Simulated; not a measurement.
# BiO: start and end of a relaxation

This trial cell of BiO was written down by chemical analogy (Pbcm, No. 57). Its size is a guess.

start.cif

```cif
data_structure
_symmetry_space_group_name_H-M 'Pbcm'
_symmetry_Int_Tables_number 57
_cell_length_a 5.8900
_cell_length_b 5.4800
_cell_length_c 4.7400
_cell_angle_alpha 90.000
_cell_angle_beta 90.000
_cell_angle_gamma 90.000
_cell_volume 152.99
loop_
_atom_site_label
_atom_site_type_symbol
_atom_site_symmetry_multiplicity
_atom_site_Wyckoff_symbol
_atom_site_fract_x
_atom_site_fract_y
_atom_site_fract_z
_atom_site_occupancy
Bi1 Bi 4 d 0.22970 0.98840 0.25000 1
O1 O 4 d 0.86530 0.09170 0.25000 1
```

These are results of an electronic-structure code, DFT PBE, scalar-relativistic, plane waves, PAW, not measurements. Cutoff 420 eV, Gaussian smearing, Γ-centred meshes. Cell and atoms relax first on a coarse mesh, the cell is then made exact in the group found at 0.06 to 0.08 Å, and last on a converged mesh; the steps can't lower the symmetry of their start. No spin polarisation.

end.cif

```cif
data_structure
_symmetry_space_group_name_H-M 'Pbcm'
_symmetry_Int_Tables_number 57
_cell_length_a 5.7913
_cell_length_b 5.9206
_cell_length_c 4.5537
_cell_angle_alpha 90.000
_cell_angle_beta 90.000
_cell_angle_gamma 90.000
_cell_volume 156.14
loop_
_atom_site_label
_atom_site_type_symbol
_atom_site_symmetry_multiplicity
_atom_site_Wyckoff_symbol
_atom_site_fract_x
_atom_site_fract_y
_atom_site_fract_z
_atom_site_occupancy
Bi1 Bi 4 d 0.25110 0.98100 0.25000 1
O1 O 4 d 0.87034 0.09382 0.25000 1
```

The symmetry stays Pbcm (No. 57). The volume per atom grows by 2.1 %, from 19.1 to 19.5 Å³. The shortest distance goes from 2.22 Å (Bi–O) to 2.30 Å (Bi–O).

```
Volume per atom                          : 19.52 Å³
Density                                  : 9.57 g/cm³
Formation energy                         : −0.67 eV/atom
Gap on the 6×6×8 mesh of the 8-atom cell : 0 eV (a metal)
```

Formation energies are uncorrected and refer to the elements' standard structures at the same level (O₂ as a molecule).

The last run used Gaussian smearing of 0.10 eV. These runs have no spin–orbit coupling, which can matter for Bi. Symmetry constrained the relaxation, so the result can be a saddle point. Another cell of the same search, in P-3m1, lies 92 meV/atom lower, so this cell isn't the stable form at this level.

Time and hardware: 4 of the runs behind this (PBE cell relaxation; inputs of 8 to 12 atoms) needed 42 s to 9 min of wall time each, on one thread of Arm Neoverse V1. Launch command: `dft run input.yaml --threads 1 --pin off --max-ram 2560MiB --backend cpu --events-out ev --progress --plain --runs-dir out`. The hosts were shared with other jobs. The program was a development build.
